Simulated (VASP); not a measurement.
# ZnSe: vacuum levels of a slab or layer

ZnSe, slab, 4 atoms in the cell. PBE; PAW potentials Se, Zn (PBE set).

Crystal: ZnSe, F-43m; Vacuum (Å): 25; k-point spacing in the plane (1/Å): 0.16; Face: (1 1 1); Atomic planes: 4; Dipole correction: yes; Starting cell: bulk cell relaxed first with the same functional.

## Input

INCAR:
```
  PREC = Accurate
  ENCUT = 500
  EDIFF = 1E-7
  ISMEAR = 0
  SIGMA = 0.1
  LREAL = False
  LASPH = True
  ALGO = Normal
  NELM = 150
  LWAVE = False
  LCHARG = False
  GGA = PE
  KPAR = 4
  LVHAR = True
  LVACPOTAV = True
  LDIPOL = True
  IDIPOL = 3
  DIPOL = 0.5 0.5 0.5
  AMIN = 0.01
```

KPOINTS:
```
Automatic mesh
0
Gamma
  12 12 1
  0 0 0
```

POSCAR:
```
ZnSe
1.0
    4.0543354602      0.0000000000      0.0000000000
   -2.0271677300      3.5111575039      0.0000000000
    0.0000000000      0.0000000000     29.1379388018
Se Zn
2 2
Direct
    0.7500000000      0.8750000000      0.4289939685
    0.4166666666      0.2083333333      0.5426036189
    0.4166666667      0.2083333333      0.4573963811
    0.0833333333      0.5416666667      0.5710060315
```

Commands:
```
cat potpaw_PBE.64/Se/POTCAR potpaw_PBE.64/Zn/POTCAR > POTCAR
mpirun -np 4 vasp_std > vasp.out
```

## Result

- Work function, upper and lower face (eV): 2.62, 6.00
- Gap on the mesh (eV): 0.23

Work function: 2.62 eV on the upper face and 6.00 eV on the lower.

Limits: The face is cut as in the bulk; no reconstruction is tried; this is an ideal polar cut with unlike, charged faces; real surfaces reconstruct or end otherwise, and the potential drops across the slab, so its band edges belong to unlike faces; band edges are those on the mesh, and even and odd meshes hold different points.

VASP 6.6.1 took 306 s on 4 cores (AMD EPYC 7571), a shared host.
